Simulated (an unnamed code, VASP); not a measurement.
TiO: VASP beside the unnamed code

```
Ti O
1.0
     0.00000    2.70834    2.70834
     2.70834    0.00000    2.70834
     2.70834    2.70834    0.00000
Ti O
2 2
Cartesian
  0.0000 0.0000 0.0000
  2.7083 2.7083 2.7083
  1.3542 1.3542 1.3542
  4.0625 4.0625 4.0625
```

The cell comes from a database or a generator and needn't be the stable form of this composition.

Alike in both runs: task single point; functional r2SCAN; k mesh 6 × 6 × 6; occupations gaussian, width 0.05 eV; collinear spin, antiferromagnetic start; Hubbard terms Ti d U = 4 eV.

```csv
,VASP,unnamed code
version,VASP 6.6.1,unnamed code
potentials or method,"VASP PAW PBE potentials, release 64 (Ti_sv, O)",unnamed-code PAW
plane-wave cutoff (eV),520,500
valence electrons in the cell,36,36
```

|  | VASP | unnamed code | unnamed code less VASP |
| --- | --- | --- | --- |
| gap on the k mesh at the Fermi level (eV) | 3.63 | 4.25 | +0.620 |
| least direct gap on the mesh (eV) | 4.20 | 4.72 | +0.517 |
| pressure (GPa) | 4.3 | 5.2 | +0.86 |
| net moment per atom (μB) | 0.00 | 0.00 | 0.000 |
| size of the moment on the site where the two differ most (μB) | 1.52 | 1.38 | -0.142 |

Site moments also hang on the region over which each program counts them. The programs project onto different local orbitals, so the same U acts differently.

Caveats: the PAW data sets were made with another functional, which shifts forces and pressure a little (VASP); the magnetic or orbital state may not be the lowest (unnamed code); the PAW data sets come from PBE, with cores solved anew for the run's functional, which leaves a small shift of forces and pressure (unnamed code). The state reached can hang on the start; a lower one may exist. A k mesh can miss the band edges.

Cost of the runs:

|  | VASP | unnamed code |
| --- | --- | --- |
| wall time | not given | 3.5 s |
| run on | 1 core | 2 threads |
| processor | Intel Xeon Platinum 8259CL (Skylake/Cascade Lake) | Arm Neoverse V2 |
| launch command | `mpirun -np 1 vasp_std > vasp.out` | `dft run input.yaml --threads 2 --pin off --max-ram 5632MiB --backend cpu --events-out ev --progress --plain --runs-dir out` |

Each time is that of a single run on a shared host, so it is rough. A time includes anything else that the run computed. The unnamed code was a development build. These times show the scale of the cost.
